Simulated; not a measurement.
Computed with DFT PBE, scalar-relativistic, plane waves, PAW. Settings: cutoff 420 eV, Γ-centred meshes spaced at most about 0.3 Å⁻¹, and about 0.25 Å⁻¹ or finer for metals (2π included), Gaussian smearing. No spin polarisation.

These are static total energies at zero pressure.

Compare these two cells of LuSc, each relaxed at this level.

A.

```
Lu Sc
1.0
     3.81400    0.00000    0.00000
     0.00000    3.81400    0.00000
     0.00000    0.00000    3.71088
Lu Sc
1 1
Cartesian
  1.9070 1.9070 0.0000
  0.0000 0.0000 1.8554
```

B.

```
Lu Sc
1.0
     3.41927    0.00000    0.00000
    -1.70964    2.96118    0.00000
     0.00000    0.00000    5.30401
Lu Sc
1 1
Direct
  0.66667 0.33333 0.00000
  0.00000 0.00000 0.50000
```

Question: Which would you expect to be lower, and how large is the difference?

Answer: B is lower, by 102 meV/atom. A has the tetragonally distorted caesium chloride type, space group P4/mmm (No. 123), 27.0 Å³/atom and no gap on its mesh; B has Lu and Sc ordered on hcp sites, space group P-6m2 (No. 187), 26.9 Å³/atom and no gap. Counting all near atoms (those within 1.25 times the shortest distance at each site; a plus sign parts nearer from farther groups), A has Lu 8+6, Sc 8+6 and B has Lu 12, Sc 12. In A, around Lu lie 8 Sc at 3.27 Å and 6 Lu at 3.71–3.81 Å; around Sc lie 8 Lu at 3.27 Å and 6 Sc at 3.71–3.81 Å. In B, Lu is surrounded by 6 Sc at 3.31 Å and 6 Lu at 3.42 Å; around Sc lie 6 Lu at 3.31 Å and 6 Sc at 3.42 Å. Both come from invented guesses. The lowest form computed isn't among them: it has the AuCd (B19) type, space group Pmma (No. 51), 26.8 Å³/atom and lies 5 meV/atom below the best shown.

Cells relaxed within their symmetry can be saddle points. Some types were kept out of the candidates beforehand, so the set may lack a known form.
